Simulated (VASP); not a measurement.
Wanted: the native input for a VASP 6.6.1 run.

| Quantity | Value |
| --- | --- |
| Task | single point |
| Functional | PBE |
| Potentials or basis | VASP PAW PBE potentials, release 64 (Si, Te) |
| Cutoff | 520 eV |
| k mesh | 12 × 12 × 4 |
| Occupations | fermi-dirac, width 0.02 eV |
| Spin | no spin polarisation |
| Dipole correction | no |
| Further INCAR settings | ALGO = Normal; EDIFF = 1e-06; NBANDS = 15 |

The structure of SiTe2 lies in POSCAR:

```
SiTe2
1.0
    3.7828591162      0.0000000000      0.0000000000
   -1.8914295581      3.2760520935      0.0000000000
    0.0000000000      0.0000000000      6.7589748564
Si Te
1 2
Direct
    0.0000000000      0.0000000000      0.0000000000
    0.3333333333      0.6666666667      0.2384782033
    0.6666666667      0.3333333333      0.7615217967
```

The cell was built by a generator and needn't be a form met in nature.

The input as run:

INCAR

```
SYSTEM = SiTe2
PREC = Accurate
ENCUT = 520
EDIFF = 1E-6
ISMEAR = -1
SIGMA = 0.02
LREAL = .False.
LASPH = .True.
NELM = 100
ALGO = Normal
ISIF = 2
LWAVE = .False.
LCHARG = .False.
GGA = PE
NBANDS = 15
```

KPOINTS

```
Automatic mesh
0
Gamma
  12 12 4
  0 0 0
```

Potentials or basis: VASP PAW PBE potentials, release 64 (Si, Te).

Command:

```console
$ cat potpaw_PBE.64/Si/POTCAR potpaw_PBE.64/Te/POTCAR > POTCAR
$ mpirun -np 1 vasp_std > vasp.out
```

Results of the run:

```json
{
 "Pressure": "1.4 GPa",
 "Largest force": "0.162 eV/Å",
 "Band gap on the k mesh": "none (metal or under the smearing width)"
}
```

Caveat: this functional lacks dispersion, which binds the layers, so the pressure and a relaxed spacing across them are unreliable.

Run time: 37 s on 1 thread of AMD EPYC 9R14 (Zen 4) (shared host), peak memory 0.21 GiB.
